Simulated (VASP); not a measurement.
**AlN in VASP: how settings move the PBE single point**

The PBE single point of AlN (wurtzite) is repeated with altered inputs. Which of them can be trusted?

Code: VASP 6.6.1. PAW datasets, plane waves. The values are computed, spin-unpolarised, and not measurements.

**1. The system as given**

The cell comes from an earlier relaxation with r2SCAN in another program, then strained, with the atoms relaxed again.

The symmetry is P6_3mc (No. 186, hexagonal); a = 3.107 Å, c = 4.979 Å in the conventional setting, 10.40 Å³ an atom. Al has 4 N at 1.89–1.90 Å; N has 4 Al at 1.89–1.90 Å.

As a file:

```cif
data_structure
_symmetry_space_group_name_H-M 'P 1'
_symmetry_Int_Tables_number 1
_cell_length_a 3.1067
_cell_length_b 3.1067
_cell_length_c 4.9786
_cell_angle_alpha 90.000
_cell_angle_beta 90.000
_cell_angle_gamma 120.000
_cell_volume 41.61
loop_
_atom_site_label
_atom_site_type_symbol
_atom_site_fract_x
_atom_site_fract_y
_atom_site_fract_z
_atom_site_occupancy
Al1 Al 0.33333 0.66667 0.99670 1
Al2 Al 0.66667 0.33333 0.49670 1
N1 N 0.33333 0.66667 0.37830 1
N2 N 0.66667 0.33333 0.87830 1
```

**2. Reference**

INCAR

```
ENCUT = 520.000000
SIGMA = 0.020000
EDIFF = 1.00e-07
GGA = PE
PREC = Accurate
IBRION = -1
ISIF = 2
ISMEAR = -1
NBANDS = 16
NELM = 120
NSW = 0
LASPH = .TRUE.
LCHARG = .FALSE.
LWAVE = .FALSE.
LREAL = .FALSE.
```

KPOINTS

```
KPOINTS created by Atomic Simulation Environment
0
Gamma
12 12 6
0 0 0
```

POSCAR

```
Al N
 1.0000000000000000
     3.1066937601296396    0.0000000000000000    0.0000000000000000
    -1.5533468800648198    2.6904757180508674    0.0000000000000000
     0.0000000000000000    0.0000000000000000    4.9785915498959481
 Al  N
   2   2
Cartesian
  0.0000000000000001  1.7936504787005778 -0.0164068127947834
  1.5533468800648196  0.8968252393502889  2.4728889621531898
  0.0000000000000001  1.7936504787005778  1.8833786440057636
  1.5533468800648196  0.8968252393502889  4.3726744189537392
```

A file KPOINTS_OPT adds named points for the levels; it doesn't enter the self-consistent loop.

Potentials: the recommended PBE PAW datasets, 16 valence electrons.

Command:

```
$ mpirun -np 1 vasp_std
```

The closing lines of the self-consistent loop in OSZICAR:

```text
DAV:  12    -0.297678546338E+02   -0.30702E-05   -0.11633E-05  2800   0.272E-02    0.724E-03
DAV:  13    -0.297678544546E+02    0.17919E-06   -0.41658E-06  2808   0.158E-02    0.551E-03
DAV:  14    -0.297678544586E+02   -0.39661E-08   -0.32300E-07  2808   0.483E-03
   1 F= -.29767854E+02 E0= -.29767854E+02  d E =-.564879E-11
```

Wall time 35 s (1 MPI rank of Intel Xeon Platinum 8488C, shared host); peak memory 0.2 GiB.

It gives: energy (σ→0) -29.7679 eV, pressure 4.39 GPa, gap on the mesh 4.24 eV.

**3. Altered input 1**

INCAR

```
ENCUT = 520.000000
SIGMA = 0.020000
GGA = PE
PREC = Accurate
IBRION = -1
ISIF = 2
ISMEAR = -1
NELM = 120
NSW = 0
LASPH = .TRUE.
LCHARG = .FALSE.
LWAVE = .FALSE.
LREAL = .FALSE.
EDIFF = 1e-09
NBANDS = 9
NELMIN = 8
```

KPOINTS is that of step 2.

POSCAR is that of step 2.

Command:

```
$ mpirun -np 1 vasp_std
```

Standard output, without the iteration lines:

```text
POSCAR found type information on POSCAR AlN
 POSCAR found :  2 types and       4 ions
 LDA part: xc-table for (Slater+PW92), standard interpolation
 POSCAR, INCAR and KPOINTS ok, starting setup
 FFT: planning ... GRIDC
 FFT: planning ... GRID_SOFT
 FFT: planning ... GRID
 WAVECAR not read
 entering main loop
```

OSZICAR:

```text
N       E                     dE             d eps       ncg     rms          rms(c)
DAV:   1     0.672603184319E+02    0.67260E+02   -0.79369E+03  1368   0.159E+03
DAV:   2    -0.311748242692E+02   -0.98435E+02   -0.94304E+02  2452   0.269E+02
DAV:   3    -0.344934608888E+02   -0.33186E+01   -0.33088E+01  1486   0.653E+01
DAV:   4    -0.345298001500E+02   -0.36339E-01   -0.36307E-01  1489   0.721E+00
DAV:   5    -0.345306445436E+02   -0.84439E-03   -0.84373E-03  1488   0.110E+00    0.122E+01
DAV:   6    -0.297856864964E+02    0.47450E+01   -0.24085E+01  1445   0.421E+01    0.439E+00
DAV:   7    -0.297767085663E+02    0.89779E-02   -0.39796E-01  1451   0.660E+00    0.278E+00
DAV:   8    -0.297673146094E+02    0.93940E-02   -0.28672E-02  1447   0.287E+00    0.283E-01
DAV:   9    -0.297674110102E+02   -0.96401E-04   -0.22762E-03  1499   0.442E-01    0.215E-01
DAV:  10    -0.297678940749E+02   -0.48306E-03   -0.13533E-03  1408   0.369E-01    0.753E-02
DAV:  11    -0.297678543824E+02    0.39693E-04   -0.16722E-04  1466   0.119E-01    0.196E-02
DAV:  12    -0.297678544327E+02   -0.50309E-07   -0.81069E-06  1574   0.306E-02    0.274E-03
DAV:  13    -0.297678544728E+02   -0.40133E-07   -0.96633E-07  1479   0.875E-03    0.206E-03
DAV:  14    -0.297678544887E+02   -0.15915E-07   -0.16494E-08  1476   0.178E-03    0.107E-03
DAV:  15    -0.297678544984E+02   -0.96397E-08   -0.23080E-08  1477   0.135E-03    0.326E-05
DAV:  16    -0.297678544983E+02    0.17508E-10   -0.27148E-10   764   0.226E-04
   1 F= -.29767854E+02 E0= -.29767854E+02  d E =-.943905E-12
```

From OUTCAR:

```text
k-points           NKPTS =     76   k-points in BZ     NKDIM =     76   number of bands    NBANDS=      9

   NELECT =      16.0000    total number of electrons

   dimension x,y,z NGX =    24 NGY =   24 NGZ =   40
   dimension x,y,z NGXF=    48 NGYF=   48 NGZF=   80

  energy-cutoff  :      520.00
  volume of cell :       41.61
      direct lattice vectors                 reciprocal lattice vectors
     3.106693760  0.000000000  0.000000000     0.321885605  0.185840741  0.000000000
    -1.553346880  2.690475718  0.000000000     0.000000000  0.371681481  0.000000000
     0.000000000  0.000000000  4.978591550     0.000000000  0.000000000  0.200860020

 k-points in reciprocal lattice and weights: KPOINTS created by Atomic Simulation Env
   0.00000000  0.00000000  0.00000000       0.001
   0.08333333  0.00000000  0.00000000       0.007
   0.16666667  0.00000000  0.00000000       0.007
   0.25000000 -0.00000000  0.00000000       0.007
   0.33333333  0.00000000  0.00000000       0.007
   0.41666667  0.00000000  0.00000000       0.007
   0.50000000 -0.00000000  0.00000000       0.003
   0.08333333  0.08333333  0.00000000       0.007
[... 68 more k-points ...]

 E-fermi :   6.6161

 k-point     1 :       0.0000    0.0000    0.0000
  band No.  band energies     occupation
      1      -9.0209      2.00000
      2      -6.8662      2.00000
      3       0.1767      2.00000
      4       5.3267      2.00000
      5       5.3267      2.00000
      6       5.9755      2.00000
      7       5.9755      2.00000
      8       6.1859      2.00000
      9      10.4292      0.00000

 k-point     2 :       0.0833    0.0000    0.0000
  band No.  band energies     occupation
      1      -8.9319      2.00000
      2      -6.8156      2.00000
      3       0.2824      2.00000
      4       4.9134      2.00000
      5       5.2094      2.00000
      6       5.5632      2.00000
      7       5.9626      2.00000
      8       6.1479      2.00000
      9      10.8464      0.00000

 k-point     3 :       0.1667    0.0000    0.0000
  band No.  band energies     occupation
      1      -8.6725      2.00000
      2      -6.6771      2.00000
      3       0.5942      2.00000
      4       3.9054      2.00000
      5       4.6877      2.00000
      6       4.9341      2.00000
      7       5.8955      2.00000
      8       6.0141      2.00000
      9      11.7005      0.00000

 k-point     4 :       0.2500   -0.0000    0.0000
  band No.  band energies     occupation
      1      -8.2685      2.00000
      2      -6.4938      2.00000
      3       1.0934      2.00000
      4       2.7287      2.00000
      5       3.7225      2.00000
      6       4.6181      2.00000
      7       5.7483      2.00000
      8       5.7722      2.00000
      9      12.4056      0.00000

 k-point     5 :       0.3333    0.0000    0.0000
  band No.  band energies     occupation
      1      -7.7726      2.00000
      2      -6.3412      2.00000
      3       1.6741      2.00000
      4       1.7508      2.00000
      5       2.8585      2.00000
      6       4.3437      2.00000
      7       5.3162      2.00000
      8       5.6358      2.00000
      9      12.4442      0.00000

[... the tables of k-points 6 to 76 left out ...]

  Total        1.1510770      1.1510770      1.1128926      0.0000000      0.0000000      0.0000000
  in kB       44.3180809     44.3180809     42.8479283      0.0000000      0.0000000      0.0000000
  external PRESSURE =      43.8280300 kB  Pullay stress =       0.0000000 kB

 POSITION                                       TOTAL-FORCE (eV/Angst)
 -----------------------------------------------------------------------------------
      0.00000      1.79365      4.96218         0.000000      0.000000     -0.009034
      1.55335      0.89683      2.47289        -0.000000      0.000000     -0.009034
      0.00000      1.79365      1.88338         0.000000      0.000000      0.009034
      1.55335      0.89683      4.37267         0.000000     -0.000000      0.009034
 -----------------------------------------------------------------------------------
    total drift:                               -0.000000     -0.000000     -0.000948

  FREE ENERGIE OF THE ION-ELECTRON SYSTEM (eV)
  ---------------------------------------------------
  free  energy   TOTEN  =       -29.7678544983 eV

  energy  without entropy=      -29.7678544983  energy(sigma->0) =      -29.76785450
```

Wall time 22 s (1 MPI rank of Intel Xeon Platinum 8488C, shared host); peak memory 0.17 GiB.

Changed: EDIFF = 1e-09, NBANDS = 9, NELMIN = 8. The run ends normally. Against the reference the energy moves by less than 0.1 meV/atom.

**4. Altered input 2**

INCAR

```
ENCUT = 520.000000
SIGMA = 0.020000
GGA = PE
IBRION = -1
ISIF = 2
ISMEAR = -1
NBANDS = 16
NELM = 120
NSW = 0
LASPH = .TRUE.
LCHARG = .FALSE.
LWAVE = .FALSE.
PREC = Normal
LREAL = Auto
EDIFF = 0.001
```

KPOINTS is that of step 2.

POSCAR is that of step 2.

Command:

```
$ mpirun -np 1 vasp_std
```

Printed to the terminal (iteration lines stand in OSZICAR):

```text
POSCAR found type information on POSCAR AlN
 POSCAR found :  2 types and       4 ions
 -----------------------------------------------------------------------------
|                                                                             |
|                                                                             |
|     You have a (more or less) 'small supercell' and for smaller cells       |
|     it is recommended to use the reciprocal-space projection scheme!        |
|     The real-space optimization is not efficient for small cells and it     |
|     is also less accurate ...                                               |
|     Therefore, set LREAL=.FALSE. in the INCAR file.                         |
|                                                                             |
 -----------------------------------------------------------------------------

 LDA part: xc-table for (Slater+PW92), standard interpolation
 POSCAR, INCAR and KPOINTS ok, starting setup
 FFT: planning ... GRIDC
 FFT: planning ... GRID_SOFT
 FFT: planning ... GRID
 WAVECAR not read
 entering main loop
```

OSZICAR:

```text
N       E                     dE             d eps       ncg     rms          rms(c)
DAV:   1     0.408883844303E+02    0.40888E+02   -0.73408E+03  2440   0.899E+02
DAV:   2    -0.310236517589E+02   -0.71912E+02   -0.65841E+02  3416   0.187E+02
DAV:   3    -0.345079877416E+02   -0.34843E+01   -0.34739E+01  3008   0.425E+01
DAV:   4    -0.345290387888E+02   -0.21051E-01   -0.21050E-01  3024   0.373E+00
DAV:   5    -0.345293180894E+02   -0.27930E-03   -0.27930E-03  3080   0.430E-01    0.122E+01
DAV:   6    -0.297550451075E+02    0.47743E+01   -0.10670E+01  2904   0.237E+01    0.417E+00
DAV:   7    -0.297783667469E+02   -0.23322E-01   -0.68394E-01  2600   0.582E+00    0.296E+00
DAV:   8    -0.297710888775E+02    0.72779E-02   -0.60133E-02  2728   0.225E+00    0.591E-01
DAV:   9    -0.297660591568E+02    0.50297E-02   -0.12227E-02  3240   0.817E-01    0.246E-01
DAV:  10    -0.297666808535E+02   -0.62170E-03   -0.22618E-03  2400   0.299E-01
   1 F= -.29766681E+02 E0= -.29766681E+02  d E =-.807937E-11
```

Parts of OUTCAR:

```text
k-points           NKPTS =     76   k-points in BZ     NKDIM =     76   number of bands    NBANDS=     16

   NELECT =      16.0000    total number of electrons

   dimension x,y,z NGX =    18 NGY =   18 NGZ =   28
   dimension x,y,z NGXF=    36 NGYF=   36 NGZF=   56

  energy-cutoff  :      520.00
  volume of cell :       41.61
      direct lattice vectors                 reciprocal lattice vectors
     3.106693760  0.000000000  0.000000000     0.321885605  0.185840741  0.000000000
    -1.553346880  2.690475718  0.000000000     0.000000000  0.371681481  0.000000000
     0.000000000  0.000000000  4.978591550     0.000000000  0.000000000  0.200860020

 k-points in reciprocal lattice and weights: KPOINTS created by Atomic Simulation Env
   0.00000000  0.00000000  0.00000000       0.001
   0.08333333  0.00000000  0.00000000       0.007
   0.16666667  0.00000000  0.00000000       0.007
   0.25000000 -0.00000000  0.00000000       0.007
   0.33333333  0.00000000  0.00000000       0.007
   0.41666667  0.00000000  0.00000000       0.007
   0.50000000 -0.00000000  0.00000000       0.003
   0.08333333  0.08333333  0.00000000       0.007
[... 68 more k-points ...]

 E-fermi :   6.5784

 k-point     1 :       0.0000    0.0000    0.0000
  band No.  band energies     occupation
      1      -9.0176      2.00000
      2      -6.8607      2.00000
      3       0.1770      2.00000
      4       5.3329      2.00000
      5       5.3329      2.00000
      6       5.9826      2.00000
      7       5.9826      2.00000
      8       6.1932      2.00000
      9      10.4284      0.00000
     10      12.8859      0.00000
     11      16.8302      0.00000
     12      17.3711      0.00000
     13      17.3711      0.00000
     14      19.3093      0.00000
     15      19.3653      0.00000
     16      19.3653      0.00000

 k-point     2 :       0.0833    0.0000    0.0000
  band No.  band energies     occupation
      1      -8.9285      2.00000
      2      -6.8099      2.00000
      3       0.2828      2.00000
      4       4.9189      2.00000
      5       5.2155      2.00000
      6       5.5695      2.00000
      7       5.9697      2.00000
      8       6.1552      2.00000
      9      10.8463      0.00000
     10      13.2549      0.00000
     11      16.4584      0.00000
     12      16.7595      0.00000
     13      17.6292      0.00000
     14      19.0491      0.00000
     15      19.3962      0.00000
     16      19.4374      0.00000

 k-point     3 :       0.1667    0.0000    0.0000
  band No.  band energies     occupation
      1      -8.6689      2.00000
      2      -6.6713      2.00000
      3       0.5948      2.00000
      4       3.9094      2.00000
      5       4.6928      2.00000
      6       4.9398      2.00000
      7       5.9025      2.00000
      8       6.0211      2.00000
      9      11.7011      0.00000
     10      13.9439      0.00000
     11      15.3900      0.00000
     12      15.9937      0.00000
     13      18.3204      0.00000
     14      18.5730      0.00000
     15      18.5772      0.00000
     16      19.0101      0.00000

[... the tables of k-points 4 to 76 left out ...]

  Total        1.0171770      1.0171770      0.9877873      0.0000000      0.0000000      0.0000000
  in kB       39.1627431     39.1627431     38.0311973      0.0000000      0.0000000      0.0000000
  external PRESSURE =      38.7855612 kB  Pullay stress =       0.0000000 kB

 POSITION                                       TOTAL-FORCE (eV/Angst)
 -----------------------------------------------------------------------------------
      0.00000      1.79365      4.96218         0.000000      0.000000      0.001126
      1.55335      0.89683      2.47289         0.000000     -0.000000      0.001126
      0.00000      1.79365      1.88338        -0.000000     -0.000000     -0.001126
      1.55335      0.89683      4.37267         0.000000      0.000000     -0.001126
 -----------------------------------------------------------------------------------
    total drift:                                0.000004      0.000007      0.024030

  FREE ENERGIE OF THE ION-ELECTRON SYSTEM (eV)
  ---------------------------------------------------
  free  energy   TOTEN  =       -29.7666808535 eV

  energy  without entropy=      -29.7666808535  energy(sigma->0) =      -29.76668085
```

It took 18 s on 1 MPI rank of Intel Xeon Platinum 8488C, shared host; peak memory 0.14 GiB.

Changed: PREC = Normal, LREAL = Auto, EDIFF = 0.001. VASP runs to the end. Against the reference the energy moves by +0.3 meV/atom; the pressure goes from 4.4 to 3.9 GPa. EDIFF is loose here, which can spoil forces and stress before the energy.

**5. Altered input 3**

Edit INCAR of step 2 so:

```diff
@@ -3,3 +3,2 @@
 EDIFF = 1.00e-07
-GGA = PE
 PREC = Accurate
@@ -15 +14,4 @@
 LREAL = .FALSE.
+ISYM = 3
+METAGGA = M06L
+BMIX = 3.0
```

KPOINTS is that of step 2.

POSCAR is that of step 2.

Command:

```
$ mpirun -np 1 vasp_std
```

Printed to the terminal (iteration lines stand in OSZICAR):

```text
POSCAR found type information on POSCAR AlN
 POSCAR found :  2 types and       4 ions
 -----------------------------------------------------------------------------
|                                                                             |
|                                                                             |
|     You enforced a specific xc type in the INCAR file but a different       |
|     I HOPE YOU KNOW WHAT YOU ARE DOING!                                     |
|                                                                             |
 -----------------------------------------------------------------------------

 LDA part: xc-table for (None), standard interpolation
 POSCAR, INCAR and KPOINTS ok, starting setup
 FFT: planning ... GRIDC
 FFT: planning ... GRID_SOFT
 FFT: planning ... GRID
 WAVECAR not read
 entering main loop
|                     _     ____    _    _    _____     _                     |
|                    | |   | |_) | | |  | | | |  __    | |                    |
|                    |_|   |  _ <  | |  | | | | |_ |   |_|                    |
|                     _    | |_) | | |__| | | |__| |    _                     |
|                                                                             |
|                                                                             |
|     internal error in CHECK_FULL_KPOINTS: KPOINTS_FULL not properly         |
|     initialised                                                             |
|                                                                             |
|     If you are not a developer, you should not encounter this problem.      |
|     Please submit a bug report.                                             |
|                                                                             |
 -----------------------------------------------------------------------------

1
```

OSZICAR:

```text
N       E                     dE             d eps       ncg     rms          rms(c)
DAV:   1    -0.220093939345E+09   -0.22009E+09   -0.18115E+09  3256   0.134E+07
DAV:   2    -0.296786779080E+09   -0.76693E+08   -0.71033E+08  2432   0.738E+07
DAV:   3    -0.304477301894E+09   -0.76905E+07   -0.72360E+07  4864   0.179E+07
DAV:   4    -0.304778673345E+09   -0.30137E+06   -0.27935E+06  4840   0.290E+06
DAV:   5    -0.304794321289E+09   -0.15648E+05   -0.15200E+05  4688   0.565E+05
```

Run time: 38 s. Hardware: 1 MPI rank of Intel Xeon Platinum 8488C, shared host; peak memory 0.16 GiB.

Changed: ISYM = 3, METAGGA = M06L, BMIX = 3. VASP stops with an error. The functional is now M06-L, on datasets made with PBE.

**6. All runs together**

| run | changed | ending | energy change (meV/atom) | pressure (GPa) | gap on the mesh (eV; negative: overlap) | electronic steps | time | usable |
| --- | --- | --- | --- | --- | --- | --- | --- | --- |
| ref. | – | converged | 0 | 4.4 | 4.24 | 14 | 35 s | yes |
| 1 | EDIFF = 1e-09, NBANDS = 9, NELMIN = 8 | converged | 0.0 | 4.4 | 4.24 | 16 | 22 s | yes |
| 2 | PREC = Normal, LREAL = Auto, EDIFF = 0.001 | converged | 0.3 | 3.9 | 4.24 | 10 | 18 s | no |
| 3 | ISYM = 3, METAGGA = M06L, BMIX = 3 | crashed | – | – | – | 5 | 38 s | no |

What this shows: Of 3 altered inputs, 1 gave no result, 1 ended normally on a faulty or unsound input, 1 gave usable results.
